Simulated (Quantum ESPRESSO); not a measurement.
# stanene, 1 layer: a series in the field along the normal, part 3 of 4

Wanted: a table for stanene, 1 layer against the field along the normal, and what can be fitted to it.

Quantum ESPRESSO 7.5; plane-wave DFT, PBE, PseudoDojo fully relativistic norm-conserving pseudopotentials.

So far. Step 2 (Relaxing cell and ions of the reference):  The last row is no step: it is a fresh SCF in the final cell with a new plane-wave basis, +40 meV from the row before, a sign that the cell is biased by the basis (Pulay stress). Step 3 (SCF with pw.x, 0 V/Å): By band count these two levels touch or overlap: there is no gap, and they are no band edges.

## 5. Bands along a path, 0 V/Å

Bands along a path place the edges.

Input file m0.bands.in:

```
&control
  prefix = 'm0.bands'
  outdir = './out'
  pseudo_dir = './pseudo'
  calculation = 'bands'
  tefield = .true.
  dipfield = .true.
/
&system
  ibrav = 0
  nat = 2
  ntyp = 1
  ecutwfc = 64
  ecutrho = 256
  occupations = 'smearing'
  smearing = 'fd'
  degauss = 0.002
  edir = 3
  emaxpos = 0.97
  eopreg = 0.04
  eamp = 0.0
  noncolin = .true.
  lspinorb = .true.
  nbnd = 34
/
&electrons
  conv_thr = 1e-07
  mixing_beta = 0.4
  electron_maxstep = 120
  mixing_mode = 'local-TF'
/
ATOMIC_SPECIES
  Sn  118.7100  Sn.dojo-fr-pbe-0.4-standard.upf
CELL_PARAMETERS angstrom
  4.54255057600000 0.00000000000000 0.00000000000000
  -2.27127528800000 3.93396419600000 0.00000000000000
  0.00000000000000 0.00000000000000 17.85000000000000
ATOMIC_POSITIONS crystal
  Sn  0.666666666700 0.333333333300 0.472888640100
  Sn  0.333333333300 0.666666666700 0.527111359900
K_POINTS crystal_b
4
  0.0000000000 0.0000000000 0.0000000000 10
  0.5000000000 0.0000000000 0.0000000000 10
  0.3333333333 0.3333333333 0.0000000000 10
  0.0000000000 0.0000000000 0.0000000000 1
```

Started as:

```
$ cp -r out/m0.scf.save out/m0.bands.save
$ cp out/m0.scf.xml out/m0.bands.xml
$ OMP_NUM_THREADS=1 mpirun -n 4 pw.x -nk 4 -in m0.bands.in > m0.bands.out
```

The log of the run:

```text
[banner, memory and clock lines left out]
Program PWSCF v.7.5 starts

          URL

     Presently no symmetry can be used with electric field

     Atomic positions and unit cell read from directory:
     ./out/m0.bands.save/

     G-vector sticks info

     bravais-lattice index     =            0
     lattice parameter (alat)  =       8.5842  a.u.
     unit-cell volume          =    2152.6082 (a.u.)^3
     number of atoms/cell      =            2
     number of atomic types    =            1
     number of electrons       =        28.00
     number of Kohn-Sham states=           34
     kinetic-energy cutoff     =      64.0000  Ry
     charge density cutoff     =     256.0000  Ry
     Exchange-correlation= PBE
                           (   1   4   3   4   0   0   0)
     Non magnetic calculation with spin-orbit

     celldm(1)=   8.584176  celldm(2)=   0.000000  celldm(3)=   0.000000
     celldm(4)=   0.000000  celldm(5)=   0.000000  celldm(6)=   0.000000

     crystal axes: (cart. coord. in units of alat)
               a(1) = (   1.000000   0.000000   0.000000 )
               a(2) = (  -0.500000   0.866025   0.000000 )
               a(3) = (   0.000000   0.000000   3.929510 )

     reciprocal axes: (cart. coord. in units 2 pi/alat)
               b(1) = (  1.000000  0.577350 -0.000000 )
               b(2) = (  0.000000  1.154701  0.000000 )
               b(3) = (  0.000000 -0.000000  0.254485 )

     PseudoPot. # 1 for Sn read from file:
     ./pseudo/Sn.dojo-fr-pbe-0.4-standard.upf
     Pseudo is Norm-conserving + core correction, Zval = 14.0
     Generated using ONCVPSP code by D. R. Hamann
     Using radial grid of 1668 points, 10 beta functions with:
                l(1) =   0
                l(2) =   0
                l(3) =   1
                l(4) =   1
                l(5) =   1
                l(6) =   1
                l(7) =   2
                l(8) =   2
                l(9) =   2
               l(10) =   2

     atomic species   valence    mass     pseudopotential
     Sn               14.00   118.71000     Sn( 1.00)

     No symmetry found

   Cartesian axes

     site n.     atom                  positions (alat units)
         1        Sn     tau(   1) = (   0.5000000   0.2886751   1.8582209  )
         2        Sn     tau(   2) = (  -0.0000000   0.5773503   2.0712896  )

     number of k points=    31  Fermi-Dirac smearing, width (Ry)=  0.0020
                       cart. coord. in units 2pi/alat
        k(    1) = (   0.0000000   0.0000000   0.0000000), wk =   0.0322581
        k(    2) = (   0.0500000   0.0288675   0.0000000), wk =   0.0322581
        k(    3) = (   0.1000000   0.0577350   0.0000000), wk =   0.0322581
        k(    4) = (   0.1500000   0.0866025   0.0000000), wk =   0.0322581
        k(    5) = (   0.2000000   0.1154701   0.0000000), wk =   0.0322581
        k(    6) = (   0.2500000   0.1443376   0.0000000), wk =   0.0322581
        k(    7) = (   0.3000000   0.1732051   0.0000000), wk =   0.0322581
        k(    8) = (   0.3500000   0.2020726   0.0000000), wk =   0.0322581
        k(    9) = (   0.4000000   0.2309401   0.0000000), wk =   0.0322581
        k(   10) = (   0.4500000   0.2598076   0.0000000), wk =   0.0322581
        k(   11) = (   0.5000000   0.2886751   0.0000000), wk =   0.0322581
        k(   12) = (   0.4833333   0.3175426   0.0000000), wk =   0.0322581
        k(   13) = (   0.4666667   0.3464102   0.0000000), wk =   0.0322581
        k(   14) = (   0.4500000   0.3752777   0.0000000), wk =   0.0322581
        k(   15) = (   0.4333333   0.4041452   0.0000000), wk =   0.0322581
        k(   16) = (   0.4166667   0.4330127   0.0000000), wk =   0.0322581
        k(   17) = (   0.4000000   0.4618802   0.0000000), wk =   0.0322581
        k(   18) = (   0.3833333   0.4907477   0.0000000), wk =   0.0322581
        k(   19) = (   0.3666667   0.5196152   0.0000000), wk =   0.0322581
        k(   20) = (   0.3500000   0.5484828   0.0000000), wk =   0.0322581
        k(   21) = (   0.3333333   0.5773503   0.0000000), wk =   0.0322581
        k(   22) = (   0.3000000   0.5196152   0.0000000), wk =   0.0322581
        k(   23) = (   0.2666667   0.4618802   0.0000000), wk =   0.0322581
        k(   24) = (   0.2333333   0.4041452   0.0000000), wk =   0.0322581
        k(   25) = (   0.2000000   0.3464102   0.0000000), wk =   0.0322581
        k(   26) = (   0.1666667   0.2886751   0.0000000), wk =   0.0322581
        k(   27) = (   0.1333333   0.2309401   0.0000000), wk =   0.0322581
        k(   28) = (   0.1000000   0.1732051   0.0000000), wk =   0.0322581
        k(   29) = (   0.0666667   0.1154701   0.0000000), wk =   0.0322581
        k(   30) = (   0.0333333   0.0577350   0.0000000), wk =   0.0322581
        k(   31) = (   0.0000000   0.0000000   0.0000000), wk =   0.0322581

     Dense  grid:   148683 G-vectors     FFT dimensions: (  45,  45, 180)

     The potential is recalculated from file :
     ./out/m0.bands.save/charge-density

     Adding external electric field

     Computed dipole along edir(3) :
        Dipole                0.0000 Ry au,          0.0000 Debye
        Dipole field          0.0000 Ry au,

        Potential amp.       -0.0000 Ry
        Total length         32.3823 bohr

     Starting wfcs are   36 randomized atomic wfcs

     Band Structure Calculation
     Davidson diagonalization with overlap

     ethr =  3.57E-10,  avg # of iterations = 33.5

     End of band structure calculation

          k = 0.0000 0.0000 0.0000 ( 18433 PWs)   bands (ev):

   -23.4906 -23.4906 -23.4760 -23.4760 -23.4333 -23.4333 -23.3757 -23.3757
   -22.5362 -22.5362 -22.4563 -22.4563 -22.3878 -22.3878 -22.3248 -22.3248
   -22.2894 -22.2894 -22.2195 -22.2195 -11.0541 -11.0541  -4.9355  -4.9355
    -1.8899  -1.8899  -1.4068  -1.4068  -0.8170  -0.8170   0.1481   0.1481
     1.6593   1.6593

          k = 0.0500 0.0289 0.0000 ( 18515 PWs)   bands (ev):

   -23.4905 -23.4905 -23.4763 -23.4763 -23.4330 -23.4330 -23.3759 -23.3759
   -22.5352 -22.5352 -22.4570 -22.4570 -22.3868 -22.3868 -22.3299 -22.3299
   -22.2856 -22.2856 -22.2200 -22.2200 -11.0311 -11.0311  -4.9511  -4.9511
    -2.1046  -2.1046  -1.6115  -1.6115  -0.4558  -0.4558   0.1578   0.1578
     1.6739   1.6739

          k = 0.1000 0.0577 0.0000 ( 18519 PWs)   bands (ev):

   -23.4902 -23.4902 -23.4767 -23.4766 -23.4319 -23.4319 -23.3763 -23.3763
   -22.5321 -22.5321 -22.4586 -22.4586 -22.3838 -22.3838 -22.3410 -22.3410
   -22.2778 -22.2778 -22.2213 -22.2213 -10.9623 -10.9623  -5.0124  -5.0124
    -2.5727  -2.5727  -1.8162  -1.8162  -0.0042  -0.0042   0.2113   0.2113
     1.6808   1.6808

          k = 0.1500 0.0866 0.0000 ( 18571 PWs)   bands (ev):

[...]
-23.4919 -23.4919 -23.4683 -23.4683 -23.4181 -23.4181 -23.3877 -23.3877
   -22.4898 -22.4898 -22.4663 -22.4663 -22.4199 -22.4199 -22.3503 -22.3503
   -22.2555 -22.2555 -22.2315 -22.2315  -9.3605  -9.3605  -7.7859  -7.7859
    -3.0007  -3.0007  -2.7557  -2.7557  -1.1770  -1.1770   0.1436   0.1436
     2.7982   2.7982

          k = 0.4833 0.3175 0.0000 ( 18626 PWs)   bands (ev):

   -23.4921 -23.4921 -23.4681 -23.4681 -23.4185 -23.4185 -23.3874 -23.3874
   -22.4901 -22.4901 -22.4658 -22.4658 -22.4199 -22.4199 -22.3501 -22.3501
   -22.2580 -22.2580 -22.2295 -22.2295  -9.3521  -9.3521  -7.7906  -7.7906
    -3.0966  -3.0966  -2.6940  -2.6940  -1.1811  -1.1811   0.2131   0.2131
     2.7885   2.7885

          k = 0.4667 0.3464 0.0000 ( 18622 PWs)   bands (ev):

   -23.4925 -23.4925 -23.4673 -23.4673 -23.4198 -23.4198 -23.3864 -23.3864
   -22.4909 -22.4909 -22.4645 -22.4645 -22.4198 -22.4198 -22.3494 -22.3494
   -22.2638 -22.2638 -22.2250 -22.2250  -9.3266  -9.3266  -7.8052  -7.8052
    -3.2838  -3.2838  -2.5989  -2.5989  -1.1928  -1.1928   0.4104   0.4104
     2.7532   2.7532

          k = 0.4500 0.3753 0.0000 ( 18643 PWs)   bands (ev):

   -23.4931 -23.4931 -23.4661 -23.4661 -23.4217 -23.4217 -23.3849 -23.3849
   -22.4920 -22.4920 -22.4627 -22.4627 -22.4198 -22.4198 -22.3482 -22.3482
   -22.2710 -22.2710 -22.2199 -22.2199  -9.2843  -9.2843  -7.8311  -7.8311
    -3.4985  -3.4985  -2.5094  -2.5094  -1.2120  -1.2120   0.7098   0.7098
     2.6775   2.6775

          k = 0.4333 0.4041 0.0000 ( 18653 PWs)   bands (ev):

   -23.4938 -23.4938 -23.4645 -23.4645 -23.4240 -23.4240 -23.3832 -23.3832
   -22.4933 -22.4932 -22.4605 -22.4605 -22.4198 -22.4198 -22.3465 -22.3465
   -22.2788 -22.2788 -22.2150 -22.2149  -9.2250  -9.2250  -7.8707  -7.8707
    -3.7165  -3.7165  -2.4229  -2.4229  -1.2404  -1.2404   1.0844   1.0844
     2.5548   2.5548

          k = 0.4167 0.4330 0.0000 ( 18625 PWs)   bands (ev):

   -23.4945 -23.4945 -23.4627 -23.4627 -23.4264 -23.4264 -23.3815 -23.3815
   -22.4944 -22.4944 -22.4581 -22.4581 -22.4198 -22.4198 -22.3442 -22.3442
   -22.2867 -22.2867 -22.2105 -22.2105  -9.1488  -9.1488  -7.9267  -7.9267
    -3.9212  -3.9212  -2.3338  -2.3338  -1.2807  -1.2807   1.5113   1.5113
     2.4040   2.4040

          k = 0.4000 0.4619 0.0000 ( 18631 PWs)   bands (ev):

   -23.4952 -23.4952 -23.4608 -23.4608 -23.4289 -23.4288 -23.3800 -23.3800
   -22.4954 -22.4954 -22.4558 -22.4558 -22.4199 -22.4199 -22.3414 -22.3414
   -22.2944 -22.2944 -22.2069 -22.2069  -9.0559  -9.0559  -8.0019  -8.0019
    -4.1000  -4.1000  -2.2381  -2.2381  -1.3363  -1.3363   1.9675   1.9676
     2.2584   2.2584

          k = 0.3833 0.4907 0.0000 ( 18627 PWs)   bands (ev):

   -23.4958 -23.4958 -23.4589 -23.4589 -23.4311 -23.4311 -23.3788 -23.3788
   -22.4963 -22.4963 -22.4537 -22.4537 -22.4202 -22.4202 -22.3379 -22.3379
   -22.3018 -22.3018 -22.2040 -22.2040  -8.9463  -8.9463  -8.0984  -8.0984
    -4.2443  -4.2443  -2.1336  -2.1336  -1.4100  -1.4100   2.1094   2.1094
     2.4648   2.4648

          k = 0.3667 0.5196 0.0000 ( 18603 PWs)   bands (ev):

   -23.4961 -23.4961 -23.4573 -23.4572 -23.4330 -23.4329 -23.3778 -23.3778
   -22.4968 -22.4968 -22.4520 -22.4520 -22.4204 -22.4204 -22.3340 -22.3340
   -22.3085 -22.3085 -22.2020 -22.2019  -8.8201  -8.8201  -8.2169  -8.2169
    -4.3486  -4.3486  -2.0195  -2.0195  -1.5034  -1.5034   2.0160   2.0160
     2.9298   2.9298

          k = 0.3500 0.5485 0.0000 ( 18595 PWs)   bands (ev):

   -23.4964 -23.4964 -23.4561 -23.4560 -23.4342 -23.4342 -23.3773 -23.3773
   -22.4972 -22.4972 -22.4509 -22.4509 -22.4207 -22.4207 -22.3300 -22.3299
   -22.3143 -22.3143 -22.2007 -22.2007  -8.6780  -8.6780  -8.3563  -8.3563
    -4.4107  -4.4107  -1.8968  -1.8968  -1.6150  -1.6150   1.9575   1.9575
     3.3253   3.3253

          k = 0.3333 0.5774 0.0000 ( 18591 PWs)   bands (ev):

   -23.4965 -23.4965 -23.4556 -23.4556 -23.4347 -23.4347 -23.3771 -23.3771
   -22.4973 -22.4973 -22.4505 -22.4505 -22.4208 -22.4208 -22.3277 -22.3277
   -22.3171 -22.3171 -22.2004 -22.2003  -8.5406  -8.5405  -8.4936  -8.4936
    -4.4309  -4.4309  -1.7963  -1.7963  -1.7124  -1.7123   1.9382   1.9382
     3.4827   3.4827

          k = 0.3000 0.5196 0.0000 ( 18621 PWs)   bands (ev):

   -23.4962 -23.4962 -23.4573 -23.4573 -23.4331 -23.4331 -23.3778 -23.3777
   -22.4970 -22.4970 -22.4522 -22.4522 -22.4200 -22.4200 -22.3340 -22.3340
   -22.3089 -22.3089 -22.2018 -22.2018  -8.8767  -8.8767  -8.1502  -8.1502
    -4.3566  -4.3566  -2.0635  -2.0635  -1.4508  -1.4508   2.0071   2.0071
     3.2087   3.2087

          k = 0.2667 0.4619 0.0000 ( 18625 PWs)   bands (ev):

   -23.4953 -23.4952 -23.4611 -23.4610 -23.4297 -23.4297 -23.3791 -23.3791
   -22.4967 -22.4967 -22.4567 -22.4567 -22.4168 -22.4168 -22.3419 -22.3418
   -22.2961 -22.2961 -22.2058 -22.2058  -9.2606  -9.2606  -7.7240  -7.7240
    -4.1545  -4.1545  -2.3911  -2.3911  -1.1219  -1.1219   2.1668   2.1668
     2.7739   2.7739

          k = 0.2333 0.4041 0.0000 ( 18625 PWs)   bands (ev):

   -23.4939 -23.4939 -23.4655 -23.4655 -23.4266 -23.4266 -23.3803 -23.3803
   -22.4978 -22.4977 -22.4619 -22.4619 -22.4108 -22.4108 -22.3489 -22.3489
   -22.2833 -22.2833 -22.2113 -22.2113  -9.6401  -9.6401  -7.2433  -7.2433
    -3.8564  -3.8564  -2.7061  -2.7061  -0.7788  -0.7788   2.1544   2.1544
     2.3868   2.3868

          k = 0.2000 0.3464 0.0000 ( 18613 PWs)   bands (ev):

   -23.4923 -23.4923 -23.4697 -23.4697 -23.4251 -23.4251 -23.3807 -23.3807
   -22.5016 -22.5016 -22.4652 -22.4652 -22.4019 -22.4019 -22.3556 -22.3556
   -22.2721 -22.2721 -22.2174 -22.2174  -9.9935  -9.9935  -6.7205  -6.7205
    -3.4949  -3.4949  -2.9710  -2.9710  -0.4481  -0.4481   1.8150   1.8150
     2.0372   2.0372

          k = 0.1667 0.2887 0.0000 ( 18629 PWs)   bands (ev):

   -23.4909 -23.4909 -23.4734 -23.4734 -23.4255 -23.4255 -23.3801 -23.3801
   -22.5085 -22.5085 -22.4658 -22.4658 -22.3904 -22.3904 -22.3624 -22.3624
   -22.2646 -22.2646 -22.2225 -22.2225 -10.3067 -10.3067  -6.1795  -6.1795
    -3.2271  -3.2271  -3.0208  -3.0208  -0.1670  -0.1670   1.4511   1.4511
     1.7592   1.7592

          k = 0.1333 0.2309 0.0000 ( 18619 PWs)   bands (ev):

   -23.4899 -23.4899 -23.4759 -23.4758 -23.4272 -23.4272 -23.3788 -23.3788
   -22.5167 -22.5167 -22.4643 -22.4643 -22.3773 -22.3773 -22.3686 -22.3685
   -22.2629 -22.2628 -22.2247 -22.2247 -10.5708 -10.5708  -5.6693  -5.6693
    -3.2540  -3.2540  -2.6330  -2.6330   0.0255   0.0255   1.0971   1.0971
     1.5896   1.5896

          k = 0.1000 0.1732 0.0000 ( 18575 PWs)   bands (ev):

   -23.4897 -23.4897 -23.4768 -23.4768 -23.4294 -23.4294 -23.3775 -23.3775
   -22.5245 -22.5245 -22.4619 -22.4619 -22.3770 -22.3770 -22.3602 -22.3602
   -22.2671 -22.2671 -22.2238 -22.2238 -10.7803 -10.7803  -5.2715  -5.2715
    -3.1032  -3.1032  -2.2398  -2.2398   0.1123   0.1123   0.7236   0.7236
     1.5442   1.5442

          k = 0.0667 0.1155 0.0000 ( 18537 PWs)   bands (ev):

   -23.4900 -23.4900 -23.4768 -23.4768 -23.4315 -23.4315 -23.3765 -23.3765
   -22.5308 -22.5308 -22.4592 -22.4592 -22.3825 -22.3825 -22.3449 -22.3449
   -22.2753 -22.2753 -22.2218 -22.2218 -10.9318 -10.9318  -5.0463  -5.0463
    -2.7055  -2.7055  -1.9082  -1.9082   0.0845   0.0845   0.3018   0.3018
     1.6024   1.6024

          k = 0.0333 0.0577 0.0000 ( 18497 PWs)   bands (ev):

   -23.4905 -23.4905 -23.4764 -23.4764 -23.4329 -23.4329 -23.3759 -23.3759
   -22.5349 -22.5349 -22.4572 -22.4572 -22.3865 -22.3865 -22.3313 -22.3313
   -22.2845 -22.2845 -22.2201 -22.2201 -11.0235 -11.0235  -4.9568  -4.9568
    -2.1694  -2.1694  -1.6475  -1.6475  -0.3748  -0.3748   0.1616   0.1616
     1.6711   1.6711

          k = 0.0000 0.0000 0.0000 ( 18433 PWs)   bands (ev):

   -23.4906 -23.4906 -23.4760 -23.4760 -23.4333 -23.4333 -23.3757 -23.3757
   -22.5362 -22.5362 -22.4563 -22.4563 -22.3878 -22.3878 -22.3248 -22.3248
   -22.2894 -22.2894 -22.2195 -22.2195 -11.0541 -11.0541  -4.9355  -4.9355
    -1.8899  -1.8899  -1.4068  -1.4068  -0.8170  -0.8170   0.1481   0.1481
     1.6593   1.6593

     XML data file, pseudopotentials, collected wavefunctions

                                        0.00s GPU  (     296 calls)
```

Run time: 1.8 min. Hardware: 4 MPI ranks of Arm Neoverse V1, shared host; peak memory 0.91 GiB; 7.3 min of CPU time.

Band numbers count within the set of bands kept for display. Electronic bands along the path, in eV, zero at the Fermi level; # counts the bands kept:

```
  point     #5     #6     #7     #8    #9   #10   #11   #12
      Γ  -0.18  -0.18   0.30   0.30  0.89  0.89  1.86  1.86
halfway  -1.61  -1.61  -0.74  -0.74  1.54  1.54  2.11  2.11
      M  -1.29  -1.29  -1.05  -1.05  0.53  0.53  1.85  1.85
halfway  -2.21  -2.21  -0.63  -0.63  0.43  0.43  3.22  3.22
      K  -2.72  -2.72  -0.09  -0.09  0.00  0.00  3.65  3.65
halfway  -1.52  -1.52  -1.31  -1.31  1.54  1.54  3.16  3.16
      Γ  -0.18  -0.18   0.30   0.30  0.89  0.89  1.86  1.86
```

By band count these two levels touch or overlap: there is no gap, and they are no band edges.

## 6. Self-consistent run, 0.1 V/Å

Input file m1.scf.in:

```
&control
  prefix = 'm1.scf'
  outdir = './out'
  pseudo_dir = './pseudo'
  calculation = 'scf'
  tprnfor = .true.
  tefield = .true.
  dipfield = .true.
/
&system
  ibrav = 0
  nat = 2
  ntyp = 1
  ecutwfc = 64
  ecutrho = 256
  occupations = 'smearing'
  smearing = 'fd'
  degauss = 0.002
  edir = 3
  emaxpos = 0.97
  eopreg = 0.04
  eamp = 0.00194469
  noncolin = .true.
  lspinorb = .true.
  nbnd = 34
/
&electrons
  conv_thr = 1e-09
  mixing_beta = 0.4
  electron_maxstep = 120
  mixing_mode = 'plain'
  startingpot = 'file'
/
ATOMIC_SPECIES
  Sn  118.7100  Sn.dojo-fr-pbe-0.4-standard.upf
CELL_PARAMETERS angstrom
  4.54255057600000 0.00000000000000 0.00000000000000
  -2.27127528800000 3.93396419600000 0.00000000000000
  0.00000000000000 0.00000000000000 17.85000000000000
ATOMIC_POSITIONS crystal
  Sn  0.666666666700 0.333333333300 0.472888640100
  Sn  0.333333333300 0.666666666700 0.527111359900
K_POINTS automatic
  6 6 1 0 0 0
```

Started as:

```
$ cp -r out/m0.scf.save out/m1.scf.save
$ OMP_NUM_THREADS=1 mpirun -n 4 pw.x -nk 2 -in m1.scf.in > m1.scf.out
```

The log of the run:

```text
[banner, memory and clock lines left out]
Program PWSCF v.7.5 starts
[...]
number of electrons       =        28.00
     number of Kohn-Sham states=           34
     kinetic-energy cutoff     =      64.0000  Ry
     charge density cutoff     =     256.0000  Ry
[...]
number of k points=    20  Fermi-Dirac smearing, width (Ry)=  0.0020
[...]
Dense  grid:   148683 G-vectors     FFT dimensions: (  45,  45, 180)
     The initial density is read from file :
[...]
Starting wfcs are   36 randomized atomic wfcs
[...]
estimated scf accuracy    <       0.00511954 Ry
[...]
estimated scf accuracy    <       0.01512846 Ry
[...]
estimated scf accuracy    <       0.00001663 Ry
[...]
estimated scf accuracy    <       0.00002281 Ry
[...]
estimated scf accuracy    <       0.00000068 Ry
[...]
estimated scf accuracy    <       0.00000005 Ry
[...]
estimated scf accuracy    <       0.00000003 Ry
[...]
estimated scf accuracy    <          1.9E-09 Ry
[...]
Computed dipole along edir(3) :
        Dipole                0.0738 Ry au,          0.1875 Debye
        Dipole field          0.0004 Ry au,
        E field amplitude [Ha a.u.]:  1.9447E-03
        Potential amp.        0.0981 Ry
        Total length         32.3823 bohr
[...]
the Fermi energy is    -1.6950 ev
!    total energy              =    -315.01072632 Ry
     estimated scf accuracy    <          7.4E-10 Ry
     smearing contrib. (-TS)   =      -0.00018932 Ry
     internal energy E=F+TS    =    -315.01053700 Ry
[...]
one-electron contribution =    -772.41534084 Ry
     hartree contribution      =     392.84491482 Ry
     xc contribution           =     -87.97227959 Ry
     ewald contribution        =     152.53242379 Ry
     electric field correction =      -0.00025517 Ry
     convergence has been achieved in   9 iterations
[...]
Total force =     0.000259     Total SCF correction =     0.000230
[...]
```

It took 2.1 min on 4 MPI ranks; peak memory 1.2 GiB.

Numbers from this step:

| Property | Result |
| --- | --- |
| free energy | -4285.9393 eV |
| energy at zero smearing | -4285.9380 eV |
| Fermi energy | -1.695 eV |
| dipole along the normal | 0.03904 e·Å |
| valence top, on the run's zero | -1.394 eV |
| conduction bottom, on the run's zero | -1.705 eV |

By band count these two levels touch or overlap: there is no gap, and they are no band edges.

[end of part 3 of 4]

[Logs are printed without paths, hosts, clocks, repeated set-up lines and the standing remarks that a program may print on its own settings, such as how far it seeks lower states.]

[Hosts, paths, dates, database ids (printed as entryN), source tags and the programs' standing remarks are cut or masked in the printed files.]

[Maps of the electrostatic potential energy from the unnamed code leave out the sawtooth potential of an applied field or a dipole correction, so their vacuum need not be flat; planar profiles and work functions include it.]
